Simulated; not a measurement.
# How far is this Zn3Cd2O5 from the hull?

The calculation used DFT PBE, scalar-relativistic, plane waves, PAW. Settings: cutoff 420 eV, Γ-centred meshes spaced at most about 0.3 Å⁻¹, and about 0.25 Å⁻¹ or finer for metals (2π included), Gaussian smearing. No spin polarisation.

The zero of energy is the elements' standard structures at the same level (O₂ as a molecule); no fitted shifts are applied.

All energies are static (0 K, no zero-point motion).

The competitors are the elements and 7 reference phases of this chemical system (from databases or known types: CdO, CdO2, Zn3Cd, Zn5O12, ZnCdO2, ZnO, ZnO2), relaxed at the same level; other known phases may be missing.

The candidate was reached from: a relaxed cell, shaken at random and relaxed again.

```cif
data_structure
_symmetry_space_group_name_H-M 'P 1'
_symmetry_Int_Tables_number 1
_cell_length_a 9.1527
_cell_length_b 9.1527
_cell_length_c 9.1527
_cell_angle_alpha 158.703
_cell_angle_beta 37.126
_cell_angle_gamma 149.951
_cell_volume 139.27
loop_
_atom_site_label
_atom_site_type_symbol
_atom_site_fract_x
_atom_site_fract_y
_atom_site_fract_z
_atom_site_occupancy
Zn1 Zn 0.78539 0.87679 0.90861 1
Zn2 Zn 0.37680 0.87680 0.50000 1
Zn3 Zn 0.96818 0.87679 0.09139 1
Cd1 Cd 0.58048 0.88552 0.69497 1
Cd2 Cd 0.19055 0.88552 0.30503 1
O1 O 0.89532 0.08565 0.80967 1
O2 O 0.55568 0.14490 0.41078 1
O3 O 0.14102 0.14102 0.00000 1
O4 O 0.73411 0.14490 0.58922 1
O5 O 0.27599 0.08565 0.19033 1
```

Question: Where does it stand against these competitors?

Answer: Not stable. Its formation energy is -1.228 eV/atom. The lowest competing mixture at this composition is this:

```csv
phase,space group,source,share of atoms,ΔE_f (eV/atom)
CdO,Fm-3m (No. 225),textbook type,0.4000,-1.010
ZnO,P6_3mc (No. 186),COD,0.6000,-1.424
```

The mixture lies at -1.258 eV/atom, and the candidate lies 30 meV/atom above it. The candidate matches no cell in the subsets of the Crystallography Open Database and the Materials Project at hand. Such a margin is small enough for a metastable phase. Whether it is a true minimum wasn't tested by phonons.
